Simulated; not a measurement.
All numbers below come from DFT PBE, scalar-relativistic, plane waves, PAW, and for the lanthanide a 4f-in-core norm-conserving potential. Settings: cutoff 690 eV, Γ-centred meshes spaced at most about 0.3 Å⁻¹, and about 0.25 Å⁻¹ or finer for metals (2π included), Gaussian smearing. No spin polarisation.

Each guess is relaxed in cell and atoms at zero pressure, on a coarse mesh first where it starts far from rest and then on a converged one. The steps can't lower the symmetry of the start, but it can rise. Energies are static (0 K, no zero-point motion).

Two unrelaxed guesses for Tm3CdIr:

A.

```
Tm Cd Ir
1.0
     4.81439    0.00000    0.00000
     0.00000    4.81439    0.00000
     0.00000    0.00000    4.81439
Tm Cd Ir
3 1 1
Direct
  0.00000 0.50000 0.50000
  0.50000 0.00000 0.50000
  0.50000 0.50000 0.00000
  0.50000 0.50000 0.50000
  0.00000 0.00000 0.00000
```

B.

```
Tm Cd Ir
1.0
     4.62098    0.00000    0.00000
     0.00000    4.62098    0.00000
     0.00000    0.00000    4.62098
Tm Cd Ir
3 1 1
Cartesian
  0.0000 2.3105 2.3105
  2.3105 0.0000 2.3105
  2.3105 2.3105 0.0000
  0.0000 0.0000 0.0000
  2.3105 2.3105 2.3105
```

**Question.** Which guess leads to the lower structure, and by how much?

**Answer.** B ends lower, by 1.23 eV/atom. A: Pm-3m at 22.3 Å³/atom → Pm-3m (antiperovskite type) at 30.5 Å³/atom; B: Pm-3m at 19.7 Å³/atom → Pm-3m (antiperovskite type) at 29.8 Å³/atom. Counting all near atoms (those within 1.25 times the shortest distance at each site; a plus sign parts nearer from farther groups), the end of A has Tm 2, Cd 6, Ir 12+8 and the end of B has Tm 2, Cd 12+8, Ir 6. End of A. Conventional cell: a = 5.341 Å. Tm is surrounded by 2 Cd at 2.67 Å, 4 Ir at 3.78 Å and 8 Tm at 3.78 Å; Cd has 6 Tm at 2.67 Å; Ir has 12 Tm at 3.78 Å. End of B. Conventional cell: a = 5.300 Å. Tm is surrounded by 2 Ir at 2.65 Å, 4 Cd at 3.75 Å and 8 Tm at 3.75 Å; around Cd lie 12 Tm at 3.75 Å; Ir has 6 Tm at 2.65 Å.

Ends held by symmetry can be saddle points. Spin–orbit coupling, which can matter for Ir, is left out.

The lanthanide is trivalent by construction, without f bands, f moments or other valences.
